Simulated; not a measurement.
Level of theory: DFT PBE, scalar-relativistic, plane waves, PAW. Cutoff 420 eV, Γ-centred meshes of about 0.25 Å⁻¹ or finer for metals and 0.3 Å⁻¹ for insulators (2π included), Gaussian smearing. No spin polarisation.

Structures of HfSi2B4, relaxed with PBE:

#1.

```cif
data_structure
_symmetry_space_group_name_H-M 'P6/mmm'
_symmetry_Int_Tables_number 191
_cell_length_a 3.0410
_cell_length_b 3.0410
_cell_length_c 9.7178
_cell_angle_alpha 90.000
_cell_angle_beta 90.000
_cell_angle_gamma 120.000
_cell_volume 77.82
loop_
_atom_site_label
_atom_site_type_symbol
_atom_site_symmetry_multiplicity
_atom_site_Wyckoff_symbol
_atom_site_fract_x
_atom_site_fract_y
_atom_site_fract_z
_atom_site_occupancy
Hf1 Hf 1 a 0.00000 0.00000 0.00000 1
Si1 Si 2 e 0.00000 0.00000 0.63271 1
B1 B 4 h 0.66667 0.33333 0.18619 1
```

#2.

```cif
data_structure
_symmetry_space_group_name_H-M 'Pmmm'
_symmetry_Int_Tables_number 47
_cell_length_a 3.1797
_cell_length_b 4.6024
_cell_length_c 5.2671
_cell_angle_alpha 90.000
_cell_angle_beta 90.000
_cell_angle_gamma 90.000
_cell_volume 77.08
loop_
_atom_site_label
_atom_site_type_symbol
_atom_site_symmetry_multiplicity
_atom_site_Wyckoff_symbol
_atom_site_fract_x
_atom_site_fract_y
_atom_site_fract_z
_atom_site_occupancy
Hf1 Hf 1 b 0.50000 0.00000 0.00000 1
Si1 Si 2 t 0.50000 0.50000 0.75098 1
B1 B 4 u 0.00000 0.80846 0.66741 1
```

#3.

```cif
data_structure
_symmetry_space_group_name_H-M 'Cm'
_symmetry_Int_Tables_number 8
_cell_length_a 6.4105
_cell_length_b 4.9190
_cell_length_c 6.1009
_cell_angle_alpha 90.000
_cell_angle_beta 116.111
_cell_angle_gamma 90.000
_cell_volume 172.75
loop_
_atom_site_label
_atom_site_type_symbol
_atom_site_symmetry_multiplicity
_atom_site_Wyckoff_symbol
_atom_site_fract_x
_atom_site_fract_y
_atom_site_fract_z
_atom_site_occupancy
Hf1 Hf 2 a 0.28382 0.50000 0.57372 1
Si1 Si 4 b 0.06008 0.73721 0.07491 1
B1 B 2 a 0.13902 0.00000 0.34775 1
B2 B 4 b 0.21274 0.81010 0.85733 1
B3 B 2 a 0.17376 0.00000 0.61856 1
```

With PBE the energies per atom relative to #1 are: #2 +41 meV, #3 +32 meV.

**Question.** What do the differences become with r2SCAN (500 eV) at these PBE geometries?

**Answer.** The order changes from #1 < #3 < #2 to #3 < #2 < #1.

```
cell   group  coarse PBE screen (meV/atom, to 10)  PBE, fine mesh (meV/atom)  r2SCAN at the PBE cell (meV/atom)  r2SCAN pressure (GPa)  gap PBE (eV)  gap r2SCAN (eV)
  #1  P6/mmm                                    0                          0                                  0                   -1.4          0.00             0.00
  #2    Pmmm                                   20                         41                                -17                   -1.3          0.00             0.00
  #3      Cm                                   20                         32                                -49                   -1.4          0.00             0.00
```

Energies count from #1, gaps are read on the mesh, and pressure is positive in compression.

Even the lowest cell shown lies +0.04 eV/atom against the elements' standard structures at this level. For metals, differences of a few meV/atom aren't resolved. Spin–orbit coupling, which can matter for Hf, is left out. #1 has imaginary phonons (to 189i cm⁻¹), so it is a saddle point at this level. With atoms moved at random, #2 (by 42 meV/atom) fell into a lower structure. #3 had no clear such test and can be a saddle point.

Wall time of the runs, where recorded: r2SCAN single point (3 runs, 7 atoms), 20 to 66 s each on one thread; PBE cell relaxation (3 runs, 7 atoms), 37 s to 4 min each on one thread; PBE phonon run, 8.3 min on 3 threads. They ran on Intel Xeon Platinum 8259CL (Skylake/Cascade Lake). Launch command of the longest: `dft run input.yaml --threads 3 --pin off --max-ram 7680MiB --backend cpu --events-out ev --progress --plain --runs-dir out`. The times give a sense of scale, and aren't a controlled comparison. The hosts were shared with other jobs. The program was a development build.
